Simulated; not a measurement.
**Structures of K3Te: which is lowest?**

Plane-wave DFT with scalar-relativistic PAW potentials, cutoff 420 eV, Γ-centred meshes chosen by cell and gap, Gaussian smearing with energies taken to zero width. Every cell was relaxed (cell and atoms) in a run of its own, within the symmetry of its start. Functional: PBE.

Relaxed structures (starts from databases or built by putting these elements on another compound's sites):
A. P6/mmm, 4 atoms in the computed cell, a = 6.249 Å, c = 6.955 Å; sites (symmetry × multiplicity) K -6m2 × 2 + 6/mmm × 1, Te 6/mmm × 1; start: built
B. Pm-3m, 4 atoms in the computed cell, a = 6.815 Å; sites (symmetry × multiplicity) K 4/mm.m × 3, Te m-3m × 1; start: built

Problem. Rank them by energy. Could pressure change the order?

Solution.
| structure | group | E − E(lowest) (meV/atom) | V (Å³/atom) | gap on mesh (eV) |
| --- | --- | --- | --- | --- |
| A | P6/mmm | 0.0 | 58.81 | 0.00 |
| B | Pm-3m | 17.5 | 79.11 | 0.00 |

A is lowest, 17 meV/atom under B. The lowest is also the densest of these, so pressure wouldn't bring one of the others in at first order. Other structures may lie lower than all of these, and vibrations aren't counted.

Spin-orbit coupling is left out, which matters for the bands of heavy elements.

Run times: of two timed runs behind this (PBE cell relaxation; inputs of 4 atoms), the shorter needed 65 s of wall time and the longer 2.1 min, on one thread of Arm Neoverse V1. Launch command: `dft run input.yaml --threads 1 --pin off --max-ram 2560MiB --backend cpu --events-out ev --progress --plain --runs-dir out`. The hosts were shared, and the program was a development build.
